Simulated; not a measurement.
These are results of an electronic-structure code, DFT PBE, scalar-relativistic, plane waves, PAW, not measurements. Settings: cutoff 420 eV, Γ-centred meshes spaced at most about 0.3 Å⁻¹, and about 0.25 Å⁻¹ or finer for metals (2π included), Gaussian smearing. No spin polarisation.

Temperature and zero-point effects are left out.

Compare these two cells of HfSi₂N₂, each relaxed at this level.

A.

```
Hf Si N
1.0
     1.54330   -8.02393    0.00000
     1.54330    8.02393    0.00000
     0.00000    0.00000    2.95411
Hf Si N
1 2 2
Direct
  0.00000 0.00000 0.00000
  0.19185 0.80815 0.00000
  0.80815 0.19185 0.00000
  0.45341 0.54660 0.50000
  0.54660 0.45341 0.50000
```

B.

```
Hf Si N
1.0
     2.90284    0.00000    0.00000
    -1.45142    2.51393    0.00000
     0.00000    0.00000   10.33647
Hf Si N
1 2 2
Direct
  0.00000 0.00000 0.00000
  0.66667 0.33333 0.74628
  0.33333 0.66667 0.25372
  0.66667 0.33333 0.31194
  0.33333 0.66667 0.68806
```

**Question.** Which is lower in energy, and by how much?

**Answer.** B is lower, by 0.46 eV/atom. A has space group Cmmm (No. 65), 14.6 Å³/atom and no gap on its mesh; B has space group P-3m1 (No. 164), 15.1 Å³/atom and no gap. The shortest distance is 1.50 Å (N–N) in A and 1.78 Å (Si–N) in B. A holds Si–Si chains (shortest 2.42 Å) and N–N pairs (shortest 1.50 Å); in B the shortest Si–Si distance is 2.90 Å and the shortest N–N distance is 2.90 Å. In A, Hf is surrounded by 8 N at 2.26 Å, 4 Hf at 2.95–3.09 Å and 2 Si at 3.08 Å; around Si lie 2 Si at 2.42 Å, 4 Si at 2.95–3.09 Å and 1 Hf at 3.08 Å; around N lie 1 N at 1.50 Å and 4 Hf at 2.26 Å. In B, Hf has 6 Hf at 2.90 Å and 6 Si at 3.11 Å; Si is surrounded by 3 N at 1.78 Å, 6 Si at 2.90 Å and 3 Hf at 3.11 Å; N is surrounded by 3 Si at 1.78 Å. Both come from invented guesses.

No dispersion correction is applied, so the spacing and binding between layers, chains or molecules are poorly described (P-3m1), and this can change margins and order among such cells. Spin–orbit coupling, which can matter for Hf, is left out. Cells relaxed within their symmetry can be saddle points.
